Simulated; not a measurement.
Method: DFT PBE, scalar-relativistic, plane waves, PAW, and for the lanthanide a 4f-in-core norm-conserving potential. Settings: cutoff 690 eV, Γ-centred meshes spaced at most about 0.3 Å⁻¹, and about 0.25 Å⁻¹ or finer for metals (2π included), Gaussian smearing. No spin polarisation.

All energies are static (0 K, no zero-point motion).

Two relaxed structures of HoNb₂As₃:

A.

Space group I4/mmm (No. 139). a = 5.420 Å, b = 5.420 Å, c = 9.887 Å, α = 90.00°, β = 90.00°, γ = 90.00°
| atom | site | symmetry | x | y | z |
| --- | --- | --- | --- | --- | --- |
| Ho | 2b | 4/mmm | 0.5000 | 0.5000 | 0.0000 |
| Nb | 4d | -4m2 | 0.0000 | 0.5000 | 0.2500 |
| As | 4c | mmm. | 0.0000 | 0.5000 | 0.0000 |
| As | 2a | 4/mmm | 0.0000 | 0.0000 | 0.0000 |

B.

Space group P4/mmm (No. 123). a = 3.658 Å, b = 3.658 Å, c = 9.128 Å, α = 90.00°, β = 90.00°, γ = 90.00°
```
atom  site  symmetry       x       y       z
  Ho    1a     4/mmm  0.0000  0.0000  0.0000
  Nb    2h       4mm  0.5000  0.5000  0.7693
  As    2g       4mm  0.0000  0.0000  0.6807
  As    1d     4/mmm  0.5000  0.5000  0.5000
```

Task: Which form is favoured at zero pressure, and by what margin per atom?

Result: B is lower, by 0.61 eV/atom. A has space group I4/mmm (No. 139), 24.2 Å³/atom and no gap on its mesh; B has space group P4/mmm (No. 123), 20.4 Å³/atom and no gap. Counting As atoms around Ho and Nb (those within 1.25 times the shortest such distance or 1.15 times the sum of covalent radii, 1.27 where that leaves under three; a plus sign parts nearer from farther groups), A has Ho 4, Nb 2 and B has Ho 2, Nb 1+4. The denser one is the lower, and pressure would at first widen the difference. Both come from invented guesses.

Cells relaxed within their symmetry can be saddle points.

The lanthanide is trivalent by construction, without f bands, f moments or other valences.
